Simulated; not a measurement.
# HfOs (CsCl type): other levels of theory at one geometry

Aim: keep the cell of HfOs (CsCl type) fixed and change the level of theory, to see how the gap and the pressure move.

Computed with an electronic-structure code (DFT at several levels, plane waves, PAW, unless a step's input says otherwise).

## (1) The starting structure

The structure is cubic, space group Pm-3m (No. 221). The conventional cell has a = 3.260 Å, b = 3.260 Å, c = 3.260 Å, α = 90.00°, β = 90.00°, γ = 90.00°. Hf (site symmetry m-3m) has 8 Os at 2.82 Å as nearest neighbours. Os (site symmetry m-3m) has 8 Hf at 2.82 Å as nearest neighbours.

Structure file:

```xyz
2
Lattice="3.2596 0.0000 0.0000 0.0000 3.2596 0.0000 0.0000 0.0000 3.2596" Properties=species:S:1:pos:R:3 pbc="T T T"
Hf    0.0000    0.0000    0.0000
Os    1.6298    1.6298    1.6298
```

An earlier run at PBE left this cell at 17.317 Å³/atom and 0.00 GPa (10×10×10 mesh), a metal on this mesh.

Levels to run: PBE+SOC; r²SCAN; PBEsol; LDA; HSE06. Hardware: 2 threads of an x86-64 CPU, shared host.

## (2) PBE+SOC

Input file input.yaml:

```yaml
crystal:
  lattice:
    - [3.2596232847, 0.0, 0.0]
    - [0.0, 3.2596232847, 0.0]
    - [0.0, 0.0, 3.2596232847]
  atoms:
    - { symbol: Hf, position: [0.0, 0.0, 0.0] }
    - { symbol: Os, position: [0.5, 0.5, 0.5] }
basis:
  ecutwfc: 420
  ecutrho_ratio: 4
kpoints:
  mp_grid: { grid: [10, 10, 10] }
hamiltonian:
  xc: pbe
scf:
  occupations: { method: gaussian, width: 0.05 }
output:
  forces: true
  stress: true
  eigenvalues: true
  populations: true
  dos: { projected: true, de: 0.02 }
magnetization:
  noncollinear: true
  spin_orbit: true
```

The runs that follow: r²SCAN; PBEsol; LDA; HSE06.

Before running it: what results should come out? Wanted: for each run, pressure.

The runs gave:

| level | mesh | gap on the mesh (eV) | pressure (GPa) | time |
| --- | --- | --- | --- | --- |
| PBE | 10×10×10 | metal | 0.0 | 12 s* |
| LDA | 10×10×10 | metal | -12.8 | 2 s |
| PBEsol | 10×10×10 | metal | -7.6 | 2.1 s |
| PBE+SOC | 10×10×10 | metal | 0.2 | 12 s* |
| r²SCAN | 10×10×10 | metal | -3.4 | 4.2 s |
| HSE06 | 6×6×6 | metal | -2.9 | 44 s |

Times are on 2 threads of an x86-64 CPU, shared host. * Includes bands or densities of states.

The pressure runs from -12.8 GPa (LDA) to 0.2 GPa (PBE+SOC); a negative pressure means that level wants a smaller cell, a positive one a larger cell. Every level gives a metal. Total energies of different levels have different zeros and can't be compared. Hybrids use a coarser mesh.

Wall-clock times with 2 atoms in the input: LDA single point, 2 s; PBEsol single point, 2.1 s; r2SCAN single point, 4.2 s; PBE single point, 12 s; PBE single point with spin-orbit coupling, 12 s; HSE06 single point, 44 s. They ran on 2 threads (processor not recorded). Each time covers all that its run computed. The program was a development build.
